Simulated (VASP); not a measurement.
**Cs under strain**

How does the pressure of Cs answer to a change of volume? The bands are shown for each cell. All runs use PBE. The start is a cell from a database of measured crystal structures.

Calculated with VASP 6.6.1; PBE; plane waves and PAW (Cs_sv).

**1. Set-up**

The structure is cubic, space group Im-3m (No. 229). Conventional cell: a = 6.067 Å, b = 6.067 Å, c = 6.067 Å, α = 90.00°, β = 90.00°, γ = 90.00°.

Coordinates:

```cif
data_structure
_symmetry_space_group_name_H-M 'P 1'
_symmetry_Int_Tables_number 1
_cell_length_a 5.2542
_cell_length_b 5.2542
_cell_length_c 5.2542
_cell_angle_alpha 109.471
_cell_angle_beta 109.471
_cell_angle_gamma 109.471
_cell_volume 111.66
loop_
_atom_site_label
_atom_site_type_symbol
_atom_site_fract_x
_atom_site_fract_y
_atom_site_fract_z
_atom_site_occupancy
Cs1 Cs 0.00000 0.00000 0.00000 1
```

**2. Reference run**

A single point writes out density, ELF and potential. PBE, the usual starting point, adds the gradient of the density.

INCAR

```
SYSTEM = Cs
PREC = Accurate
ENCUT = 400
EDIFF = 1E-06
NELM = 100
ISMEAR = -1
SIGMA = 0.05
LREAL = .FALSE.
ALGO = Normal
GGA = PE
NBANDS = 10
LORBIT = 11
LWAVE = .FALSE.
LCHARG = .TRUE.
ISIF = 2
LELF = .TRUE.
LVHAR = .TRUE.
```

POSCAR

```
Cs
1.0
   -3.0335000000      3.0335000000      3.0335000000
    3.0335000000     -3.0335000000      3.0335000000
    3.0335000000      3.0335000000     -3.0335000000
Cs
1
Direct
    0.0000000000      0.0000000000      0.0000000000
```

KPOINTS

```
Automatic mesh
0
Gamma
5 5 5
0 0 0
```

PAW data sets: Cs_sv (PBE family, release 64).

On the command line:

```bash
$ mpirun -np 2 vasp_std
```

Output:

```text
[banner, memory and clock lines left out]
running    2 mpi-ranks, on    1 nodes
 distrk:  each k-point on    2 cores,    1 groups
 distr:  one band on    1 cores,    2 groups

 POSCAR found type information on POSCAR Cs
 POSCAR found :  1 types and       1 ions
 LDA part: xc-table for (Slater+PW92), standard interpolation
 POSCAR, INCAR and KPOINTS ok, starting setup
 FFT: planning ... GRIDC
 FFT: planning ... GRID_SOFT
 FFT: planning ... GRID
 WAVECAR not read
 entering main loop
       N       E                     dE             d eps       ncg     rms          rms(c)
DAV:   1     0.446913788778E+02    0.44691E+02   -0.24417E+03   200   0.503E+02
DAV:   2     0.320798734623E+01   -0.41483E+02   -0.40444E+02   240   0.103E+02
DAV:   3    -0.810577097086E+00   -0.40186E+01   -0.40151E+01   230   0.367E+01
DAV:   4    -0.860105759217E+00   -0.49529E-01   -0.49520E-01   262   0.491E+00
DAV:   5    -0.860332089942E+00   -0.22633E-03   -0.22632E-03   244   0.295E-01    0.134E-01
DAV:   6    -0.860613252675E+00   -0.28116E-03   -0.15357E-03   262   0.186E-01    0.888E-02
DAV:   7    -0.861406993007E+00   -0.79374E-03   -0.33239E-03   222   0.281E-01    0.381E-02
DAV:   8    -0.861523875760E+00   -0.11688E-03   -0.13600E-04   218   0.709E-02    0.421E-03
DAV:   9    -0.861525245608E+00   -0.13698E-05   -0.44497E-06   300   0.110E-02    0.279E-03
DAV:  10    -0.861524435507E+00    0.81010E-06   -0.84453E-07   218   0.434E-03
   1 F= -.86152444E+00 E0= -.85537357E+00  d E =-.123017E-01
```

It took 5.6 s on 2 MPI ranks of AMD EPYC 7R43, shared host; peak memory 0.25 GiB; 9.9 s of CPU time.

Lines that name or quote the potential files are left out of all logs, and their timing lines are given in words.

OUTCAR, selected parts (step 2):

```text
ion  position               nearest neighbor table
   1  0.000  0.000  0.000-

  LATTYP: Found a body centered cubic cell.
 ALAT       =     6.0670000000

 Subroutine GETGRP returns: Found 48 space group operations
 (whereof 48 operations were pure point group operations)

The static configuration has the point symmetry O_h .

 Found     10 irreducible k-points:

   k-points           NKPTS =     10   k-points in BZ     NKDIM =     10   number of bands    NBANDS=     10

   dimension x,y,z NGX =    36 NGY =   36 NGZ =   36
   dimension x,y,z NGXF=    72 NGYF=   72 NGZF=   72

   ENCUT  =  400.0 eV  29.40 Ry    5.42 a.u.   8.57  8.57  8.57*2*pi/ulx,y,z

   NELECT =       9.0000    total number of electrons

 k-points in reciprocal lattice and weights: Automatic mesh
   0.00000000  0.00000000  0.00000000       0.008
   0.20000000  0.00000000  0.00000000       0.096
   0.40000000  0.00000000  0.00000000       0.096
   0.20000000  0.20000000  0.00000000       0.192
   0.40000000  0.20000000  0.00000000       0.192
   0.20000000  0.20000000  0.20000000       0.064
  -0.20000000  0.20000000  0.20000000       0.048
  -0.40000000  0.40000000  0.20000000       0.192
  -0.40000000 -0.40000000  0.20000000       0.064
  -0.40000000  0.40000000  0.40000000       0.048

 average (electrostatic) potential at core
       1 -53.0599

 E-fermi :   0.5823

 k-point     1 :       0.0000    0.0000    0.0000
  band No.  band energies     occupation
      1     -23.3129      2.00000
      2     -10.0524      2.00000
      3     -10.0524      2.00000
      4     -10.0524      2.00000
      5      -1.1794      2.00000
      6       3.0396      0.00000
      7       3.0396      0.00000
      8       3.0396      0.00000
      9       3.9170      0.00000
     10       3.9170      0.00000

 k-point     2 :       0.2000    0.0000    0.0000
  band No.  band energies     occupation
      1     -23.3103      2.00000
      2     -10.1063      2.00000
      3     -10.0699      2.00000
      4     -10.0526      2.00000
      5      -0.7412      2.00000
      6       2.5181      0.00000
      7       2.6556      0.00000
      8       3.4921      0.00000
      9       3.7064      0.00000
     10       3.8881      0.00000

 k-point     3 :       0.4000    0.0000    0.0000
  band No.  band energies     occupation
      1     -23.3059      2.00000
      2     -10.1901      2.00000
      3     -10.0978      2.00000
      4     -10.0527      2.00000
      5       0.2636      1.99660
      6       1.6347      0.00000
      7       2.2295      0.00000
      8       3.8380      0.00000
      9       4.1795      0.00000
     10       4.7540      0.00000

  Total        0.0500838      0.0500838      0.0500838     -0.0000000      0.0000000      0.0000000
  in kB        0.7186471      0.7186471      0.7186471     -0.0000000      0.0000000      0.0000000
  external PRESSURE =       0.7186471 kB  Pullay stress =       0.0000000 kB

  energy-cutoff  :      400.00
  volume of cell :      111.66
      direct lattice vectors                 reciprocal lattice vectors
    -3.033500000  3.033500000  3.033500000     0.000000000  0.164826108  0.164826108
     3.033500000 -3.033500000  3.033500000     0.164826108  0.000000000  0.164826108
     3.033500000  3.033500000 -3.033500000     0.164826108  0.164826108  0.000000000

 POSITION                                       TOTAL-FORCE (eV/Angst)
 -----------------------------------------------------------------------------------
      0.00000      0.00000      0.00000         0.000000     -0.000000      0.000000
 -----------------------------------------------------------------------------------
    total drift:                               -0.000000     -0.000000      0.000000

  FREE ENERGIE OF THE ION-ELECTRON SYSTEM (eV)
  ---------------------------------------------------
  free  energy   TOTEN  =        -0.8615244355 eV

  energy  without entropy=       -0.8492227050  energy(sigma->0) =       -0.85537357

 total charge
# of ion       s       p       d       tot
------------------------------------------
    1        1.864   4.680   0.010   6.554

[... 3 further parts left out ...]
```

This run has no spin polarisation. Its electron count is odd, so without a moment it is a metal by construction. The k-mesh is coarse for a metal.

This step gave:

```
SCF cycles              : 10
electrons               : 9
bands                   : 10
irreducible k-points    : 10
symmetry operations     : 48
free energy (TOTEN)     : -0.8615 eV
energy at zero smearing : -0.8554 eV
Fermi energy            : 0.5823 eV
pressure                : 0.07186 GPa
metallic                : yes
```

Electrostatic potential energy in the ac plane of the conventional cell at fractional y = 0.000, with atoms of Cs within 0.2 Å of it. With pseudopotentials it is smooth inside the atoms' cores, unlike the true potential.

Values in eV, 9 rows by 16 columns, each cell a mean:
```
-29 -27 -18  -7  -1   1   2   2   2   2   1   0  -4 -12 -23 -28
-13 -10  -5  -2   0   1   2   2   2   2   2   1  -1  -3  -8 -12
 -1   0   0   1   2   2   2   2   2   2   2   2   1   1   0  -1
  2   2   2   2   2   2   2   2   2   2   2   2   2   2   2   2
  2   2   2   2   2   2   2   2   2   2   2   2   2   2   2   2
  1   1   2   2   2   2   2   2   2   2   2   2   2   2   1   1
 -2  -1   0   1   1   2   2   2   2   2   2   2   1   0  -1  -2
-19 -15  -8  -3   0   1   2   2   2   2   1   1  -1  -5 -12 -18
-29 -28 -20  -8  -1   1   2   2   2   2   1   0  -4 -14 -25 -29
```
Columns run along a (6.1 Å; values clipped at the 3rd and 97th percentile), rows up along c (6.1 Å), edges of the conventional cell, whose origin can differ from the input's. Atoms in or near the plane, at fractional coordinates: Cs at (0.00, 0.00).

Valence density in the ac plane of the conventional cell at fractional y = 0.000, with atoms of Cs within 0.2 Å of it. It is the smooth field of the valence electrons, not physical close to the nuclei.

Ten even steps from '_' (-0.8 e/Å³) to '@' (1.1 e/Å³), each cell a mean:
```
--%%@@**==================++##@@++
@@@@##++====================**@@@@
%%##++======================++**##
++++============================++
==================================
==================================
==================================
==================================
==================================
==================================
==================================
==================================
==================================
**++++========================++**
@@%%**++====================++##@@
##@@%%++==================++##@@%%
__##@@**==================++%%@@--
```
Columns run along a (6.1 Å), rows up along c (6.1 Å), edges of the conventional cell, whose origin can differ from the input's. Atoms in or near the plane, at fractional coordinates: Cs at (0.00, 0.00).

ELF in the ac plane of the conventional cell at fractional y = 0.000, with atoms of Cs within 0.2 Å of it. It is the smooth field of the valence electrons, not physical close to the nuclei.

Ten even steps from '0' (0.06) to '9' (0.89), each cell a mean:
```
58984001320027997
99973001320015999
99841002331002699
76410013432000257
21000123443100012
00001233443210000
00112333333332100
22234433333443322
23344433333444333
11223333333333211
00001333333321000
00000133443210000
43200013442100134
98620002431001478
99962002321004899
89983001320016998
38994001220027995
```
Columns run along a (6.1 Å), rows up along c (6.1 Å), edges of the conventional cell, whose origin can differ from the input's. Atoms in or near the plane, at fractional coordinates: Cs at (0.00, 0.00).

The pressure is 0.07 GPa and the largest force 0.000 eV/Å.

**3. Bands, cell as listed**

The mesh alone shows little of the dispersion and can miss band extrema, so KPOINTS_OPT adds a path through the symmetry points after the self-consistent cycle.

INCAR

```
SYSTEM = Cs
PREC = Accurate
ENCUT = 400
EDIFF = 1E-06
NELM = 100
ISMEAR = -1
SIGMA = 0.05
LREAL = .FALSE.
ALGO = Normal
GGA = PE
NBANDS = 15
LORBIT = 11
LWAVE = .FALSE.
LCHARG = .FALSE.
KPAR = 2
```

POSCAR is that of step 2.

KPOINTS is that of step 2.

KPOINTS_OPT

```
Line mode
16
Line-mode
Reciprocal
  0.00000000   0.00000000   0.00000000 GAMMA
  0.50000000  -0.50000000   0.50000000 H

  0.50000000  -0.50000000   0.50000000 H
  0.00000000   0.00000000   0.50000000 N

  0.00000000   0.00000000   0.50000000 N
  0.00000000   0.00000000   0.00000000 GAMMA

  0.00000000   0.00000000   0.00000000 GAMMA
  0.25000000   0.25000000   0.25000000 P

  0.25000000   0.25000000   0.25000000 P
  0.50000000  -0.50000000   0.50000000 H

  0.25000000   0.25000000   0.25000000 P
  0.00000000   0.00000000   0.50000000 N
```

On the command line:

```bash
$ mpirun -np 2 vasp_std
```

Output:

```text
[banner, memory and clock lines left out]
running    2 mpi-ranks, on    1 nodes
 distrk:  each k-point on    1 cores,    2 groups
 distr:  one band on    1 cores,    1 groups

 POSCAR found type information on POSCAR Cs
 POSCAR found :  1 types and       1 ions
 LDA part: xc-table for (Slater+PW92), standard interpolation
 POSCAR, INCAR and KPOINTS ok, starting setup
 FFT: planning ... GRIDC
 FFT: planning ... GRID_SOFT
 FFT: planning ... GRID
 WAVECAR not read
 entering main loop
       N       E                     dE             d eps       ncg     rms          rms(c)
DAV:   1     0.440378801987E+02    0.44038E+02   -0.23688E+03   300   0.332E+02
DAV:   2     0.274098501295E+01   -0.41297E+02   -0.39832E+02   399   0.812E+01
DAV:   3    -0.824180056281E+00   -0.35652E+01   -0.35595E+01   384   0.262E+01
DAV:   4    -0.860158270349E+00   -0.35978E-01   -0.35977E-01   377   0.312E+00
DAV:   5    -0.860332949679E+00   -0.17468E-03   -0.17468E-03   398   0.226E-01    0.134E-01
DAV:   6    -0.860613629683E+00   -0.28068E-03   -0.11534E-03   363   0.124E-01    0.889E-02
DAV:   7    -0.861410396405E+00   -0.79677E-03   -0.25452E-03   370   0.188E-01    0.382E-02
DAV:   8    -0.861524043596E+00   -0.11365E-03   -0.11881E-04   398   0.449E-02    0.391E-03
DAV:   9    -0.861525188029E+00   -0.11444E-05   -0.27050E-06   342   0.638E-03    0.250E-03
DAV:  10    -0.861524409349E+00    0.77868E-06   -0.72696E-07   370   0.269E-03
   1 F= -.86152441E+00 E0= -.85537354E+00  d E =-.123017E-01
 Start KPOINTS_OPT (optional k-point list driver)
k-point batch [1-10\96]
       N       E                     dE             ncg
DAV:   1    -0.602959812511E+03   -0.12751E+04      300
DAV:   2    -0.103406892842E+04   -0.43111E+03      398
DAV:   3    -0.107356007516E+04   -0.39491E+02      356
DAV:   4    -0.107394197892E+04   -0.38190E+00      377
DAV:   5    -0.107394399205E+04   -0.20131E-02      363
DAV:   6    -0.107394400551E+04   -0.13462E-04      384
DAV:   7    -0.107394400561E+04   -0.10118E-06      291
[...]
k-point batch [91-96\96]
       N       E                     dE             ncg
DAV:   1     0.369418201654E+03   -0.14830E+04      180
DAV:   2     0.139098258128E+03   -0.23032E+03      243
DAV:   3     0.117733515770E+03   -0.21365E+02      208
DAV:   4     0.117505745787E+03   -0.22777E+00      243
DAV:   5     0.117504659273E+03   -0.10865E-02      222
DAV:   6     0.117504652753E+03   -0.65205E-05      236
DAV:   7     0.117504652701E+03   -0.51236E-07      215
```

Elapsed: 31 s, on 2 MPI ranks; peak memory 0.34 GiB; 61 s of CPU time.

Parts of OUTCAR (step 3):

```text
The static configuration has the point symmetry O_h .

 Found     10 irreducible k-points:

   k-points           NKPTS =     10   k-points in BZ     NKDIM =     10   number of bands    NBANDS=     15

   NELECT =       9.0000    total number of electrons

 E-fermi :   0.5823

 k-point     1 :       0.0000    0.0000    0.0000
  band No.  band energies     occupation
      1     -23.3129      2.00000
      2     -10.0524      2.00000
      3     -10.0524      2.00000
      4     -10.0524      2.00000
      5      -1.1794      2.00000
      6       3.0396      0.00000
      7       3.0396      0.00000
      8       3.0396      0.00000
      9       3.9170      0.00000
     10       3.9170      0.00000
    ...

 k-point     2 :       0.2000    0.0000    0.0000
  band No.  band energies     occupation
      1     -23.3103      2.00000
      2     -10.1063      2.00000
      3     -10.0699      2.00000
      4     -10.0526      2.00000
      5      -0.7412      2.00000
      6       2.5181      0.00000
      7       2.6556      0.00000
      8       3.4920      0.00000
      9       3.7064      0.00000
     10       3.8881      0.00000
    ...

  Total        0.0501025      0.0501025      0.0501025     -0.0000000     -0.0000000     -0.0000000
  in kB        0.7189162      0.7189162      0.7189162     -0.0000000     -0.0000000     -0.0000000
  external PRESSURE =       0.7189162 kB  Pullay stress =       0.0000000 kB

 POSITION                                       TOTAL-FORCE (eV/Angst)
 -----------------------------------------------------------------------------------
      0.00000      0.00000      0.00000         0.000000     -0.000000     -0.000000
 -----------------------------------------------------------------------------------
    total drift:                               -0.000000     -0.000000      0.000000

  FREE ENERGIE OF THE ION-ELECTRON SYSTEM (eV)
  ---------------------------------------------------
  free  energy   TOTEN  =        -0.8615244093 eV

  energy  without entropy=       -0.8492226724  energy(sigma->0) =       -0.85537354

[... 11 parts as in an earlier step ...]

[... 2 further parts left out ...]
```

This step gave:

* bands: 15
* pressure: 0.07189 GPa

Electronic bands along the path, in eV, zero at the Fermi level; # counts the bands kept:

```
          point     #1    #2    #3    #4
              Γ  -1.76  2.46  2.46  2.46
0.47 of the way  -0.65  1.60  2.20  2.20
              H   0.57  0.57  3.04  3.04
0.53 of the way   0.49  0.71  2.01  2.09
              N  -0.03  0.85  1.59  3.18
0.47 of the way  -1.02  1.60  1.90  3.21
              Γ  -1.76  2.46  2.46  2.46
0.47 of the way  -0.90  1.62  1.62  3.39
              P   0.94  0.94  0.94  2.42
0.53 of the way   0.78  0.78  1.12  3.16
              H   0.57  0.57  3.04  3.04
      jump to P   0.94  0.94  0.94  2.42
0.47 of the way   0.39  0.85  1.26  3.11
              N  -0.03  0.85  1.59  3.18
```

The electronic bands as a text plot (rows in eV, shown from -1.8 to 4.6 only):

```
    4.4 |          *****     **                          **    **
    4.2 |         *            *                       **     *
    3.9 |        *          **                ****    *    ******
    3.6 |  **** *         **  ***          ***    ****
    3.4 |**    *        **     ********* *** *      **
    3.1 | *   **    ****     **  ****   ***   *    *  *****  ****
    2.8 |  * *  *  ****     *     **              *       * *
    2.6 |****    **   **   *        *****      * *       *
    2.3 |********      ** *         *****       *          *
    2.1 |               **        **     *
    1.8 |    *            **    **        *             *
    1.5 |     *             **** *         *           *       **
    1.3 |      **               *           **        *      **
    1.0 |                     **              *****  *     **
    0.7 |        ***  ********                 *  *******   *****
    0.5 |        ******  *                    *          **  *
    0.2 |                 **                 *                *
   -0.1 |       *           ***                                **
   -0.3 |      *               *            *
   -0.6 |     *                 *          *
   -0.8 |    *
   -1.1 |                        *        *
   -1.4 |   *                     **     *
   -1.6 |***                        *****
         Γ           H       N        Γ         P        H|P    N
```

There is no gap at this level.

Of the bands kept, 1 crosses the Fermi level on this path.

(Continued in part 2 of 4.)

[Lines on the potential files, build, host, timing and source positions are cut from VASP's logs without a mark.]

[Logs are printed without paths, hosts, clocks, repeated set-up lines and the standing remarks that a program may print on its own settings, such as how far it seeks lower states.]

[Hosts, paths, dates, database ids (printed as entryN), source tags and the programs' standing remarks are cut or masked in the printed files.]

[A measured line is paired with the nearest computed mode of its activity, which favours agreement.]

[In band tables of VASP the shares of atoms and orbitals are scaled to a sum of 1 inside the atoms' spheres.]
